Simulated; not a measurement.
# Which arrangement of a defect in β-Ga2O3 is lowest?

Calculated with an electronic-structure code (density functional theory, PAW, plane waves); no spin–orbit coupling unless a column names it. Supercell Ga48O71Cl, charge +1, a = 12.277 Å, b = 9.142 Å, c = 11.621 Å, α = 90.00°, β = 103.72°, γ = 90.00°, the single k point (¼, ¼, ¼) without its symmetry partners. All starts hold the same atoms, so total energies compare directly. Each was relaxed with PBEsol in a fixed cell; other functionals are single points on PBEsol atoms.

Starts (places in fractions of the cell):
- start 1: Cl started on an O site at (0.335, 0.500, 0.445)
- start 2: Cl started on an O site at (0.496, 0.333, 0.628)

Problem. Which start is likely to end lowest, and by about how much?

Solution. PBEsol: start 1, by 0.86 eV over the next; r²SCAN: start 1, by 0.93 eV over the next; HSE06: start 1, by 0.98 eV over the next.

| start | PBEsol energy above the lowest (eV) | r²SCAN energy above the lowest (eV) | HSE06 energy above the lowest (eV) | moment (μB; PBEsol, HSE06) | nearest atoms at the end (Å) |
| --- | --- | --- | --- | --- | --- |
| start 1 | 0.00 | 0.00 | 0.00 | 0 (no spin) | Ga 2.29, Ga 2.38, Ga 2.38, O 2.82 |
| start 2 | 0.86 | 0.93 | 0.98 | 0 (no spin) | Ga 2.24, Ga 2.24, Ga 2.33, O 2.83 |

The functionals agree on the lowest. By HSE06 the Boltzmann weight of the second against the lowest is about 1e-05 at 1000 K, before site counts and vibrations.

Nearest atoms count from the first placed atom, else from the first vacant site. Each end is a point of small forces, not tested as a minimum, and a lower structure may exist that no start reached.

Run times: 6 timed runs behind this (inputs of 120 atoms) took 5.5 s to 1.9 min of wall time each (median 18 s), on one NVIDIA GB200 or H100 GPU, with 4 to 8 threads of AMD EPYC 7R13 or Arm Neoverse V2. Of these: PBEsol relaxation, 7 s on one NVIDIA GB200 GPU, with 8 threads; HSE06 single point (2 runs), 54 s to 1.9 min each on one NVIDIA GB200 or H100 GPU, with 4 to 8 threads. The times give a sense of scale, and aren't a controlled comparison. The hosts were shared with other jobs. The program was a development build.
